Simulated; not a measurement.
# ZrPt (CsCl type): equation of state

The task here is to estimate one member of a computed series from the others.

Computed with an electronic-structure code (DFT PBE, scalar-relativistic, plane waves, PAW, unless a step's input says otherwise).

### Starting point

Symmetry: Pm-3m, No. 221, cubic system. Conventional cell: a = 3.354 Å, b = 3.354 Å, c = 3.354 Å, α = 90.00°, β = 90.00°, γ = 90.00°. Around Zr (site symmetry m-3m) lie 8 Pt at 2.90 Å. Pt (site symmetry m-3m) is surrounded by 8 Zr at 2.90 Å.

Coordinates:

```
CELL_PARAMETERS angstrom
3.35440 0.00000 0.00000
0.00000 3.35440 0.00000
0.00000 0.00000 3.35440
ATOMIC_POSITIONS crystal
Zr 0.00000 0.00000 0.00000
Pt 0.50000 0.50000 0.50000
```

An earlier run at PBE left this cell at 18.872 Å³/atom and 0.00 GPa (10×10×10 mesh).

Volume factors to run: 0.980, 1.020, 0.960, 1.040, 1.070, 1.100, 0.945.

The first run:

File input.yaml:

```yaml
crystal:
  lattice:
    - [3.331891524, 0.0, 0.0]
    - [0.0, 3.331891524, 0.0]
    - [0.0, 0.0, 3.331891524]
  atoms:
    - { symbol: Zr, position: [0.0, 0.0, 0.0] }
    - { symbol: Pt, position: [0.5, 0.5, 0.5] }
basis:
  ecutwfc: 420
  ecutrho_ratio: 4
kpoints:
  mp_grid: { grid: [10, 10, 10] }
hamiltonian:
  xc: pbe
scf:
  occupations: { method: gaussian, width: 0.05 }
output:
  forces: true
  stress: true
  eigenvalues: true
```

Run with:

```bash
> dft run input.yaml --threads 2 --pin off --max-ram 2662MiB --backend cpu --events-out ev --progress --plain --runs-dir out
```

Steps of the session up to this table: Volume × 0.980; At 1.020 of the relaxed volume; Volume × 0.960; At 1.040 of the relaxed volume; Volume × 1.070; Scaling the volume by 1.100; At 0.945 of the relaxed volume.

One table of the session follows, with a row left open; its other results are not shown here.

It belongs to the step «The fit». 

| volume (Å³/atom) | energy (meV/atom) | pressure (GPa) |
| --- | --- | --- |
| 17.834 | 33.17 | 10.76 |
| 18.117 | ? | ? |
| 18.494 | 4.09 | 3.55 |
| 18.872 | 0.00 | 0.00 |
| 19.249 | 3.87 | -3.18 |
| 19.627 | 14.86 | -6.04 |
| 20.193 | 43.10 | -9.77 |
| 20.759 | 83.44 | -12.92 |

**Question.** Estimate the row for volume (Å³/atom) = 18.117.

Worked estimate for «energy (meV/atom)». A straight line through the neighbours (17.834, 33.17) and (18.494, 4.09) gives 33.17 + (4.09 − 33.17) × (18.117 − 17.834) / (18.494 − 17.834) = 20.70; a parabola fitted to 3 rows on both sides gives 17.28.

As computed: energy (meV/atom): 17.05; pressure (GPa): 7.51. In «energy (meV/atom)» the line misses by +3.65 and the parabola by +0.23.

Time and hardware: 8 of the runs behind this (PBE single point; inputs of 2 atoms) took 1.4 to 9.3 s of wall time each (median 1.6 s), on 2 threads of Arm Neoverse V1. The hosts were shared, so the times are rough. The program was a development build.
